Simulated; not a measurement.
The elements of this relaxed trial crystal are hidden behind letters.

```
lattice vectors (Å)
   4.1669    0.0000    0.0000
   0.0000    4.1669    0.0000
   0.0000    0.0000   11.7845
fractional positions
X 0.0000 0.0000 0.7520
X 0.5000 0.5000 0.0000
X 0.0000 0.0000 0.2480
Z 0.5000 0.5000 0.5000
Q 0.0000 0.0000 0.0000
Q 0.5000 0.5000 0.2457
Q 0.0000 0.0000 0.5000
Q 0.5000 0.5000 0.7543
```

Level of theory: DFT PBE, scalar-relativistic, plane waves, PAW. Plane waves to 420 eV, a 10×10×4 mesh through Γ for the 8-atom cell and 0.10 eV Gaussian smearing; no spin polarisation.

| Item | Value |
| --- | --- |
| Space group | P4/mmm (No. 123) |
| Conventional cell | a = 4.167 Å, c = 11.784 Å |
| Volume per atom | 25.58 Å³ |
| Density | 5.61 g/cm³ |
| Energy over the elements | −0.443 eV/atom |
| Gap on the 10×10×4 mesh of the 8-atom cell | 0.12 eV |

Energies are uncorrected and count from the elements' standard states at the same level.

Task: X is a p-block element of period 5, Z is a p-block element of period 6 and Q is a p-block element of period 3. Which elements are they?

Result: X = Sn, Z = Pb, Q = S, so the formula is Sn3PbS4. Density times volume gives a mean mass of 5.61 × 25.58/1.6605 = 86.4 u per atom, and this set has 86.4 u. Sn on a site of symmetry 4mm is surrounded by 6 S at 2.92–2.97 Å; Pb is surrounded by 6 S at 2.95–3.00 Å; S on a site of symmetry 4/mmm is surrounded by 6 Sn at 2.92–2.95 Å; 3 more sites not described. Other sets within the hints have nearly the same mass, so mass alone doesn't settle it; this one was computed.

Spin–orbit coupling, which can matter for Pb, is left out. Kohn–Sham gaps at this level usually fall short of measured ones. The missing spin–orbit coupling can work the other way here. A structure relaxed within its symmetry needn't be a true minimum. Another cell of Sn3PbS4 relaxed alike, in Cm, lies 18 meV/atom lower, so this cell isn't the stable form at this level.

Wall times with 8 atoms in the input, where recorded: PBE single point, 6.2 s; PBE cell relaxation (2 runs), 2.9 to 3 min each. They ran on one thread of Intel Xeon Platinum 8259CL (Skylake/Cascade Lake). Launch command: `dft run input.yaml --threads 1 --pin off --max-ram 2560MiB --backend cpu --events-out ev --progress --plain --runs-dir out`. This isn't a like-for-like benchmark. The hosts were shared, so the times are rough. The program was a development build.
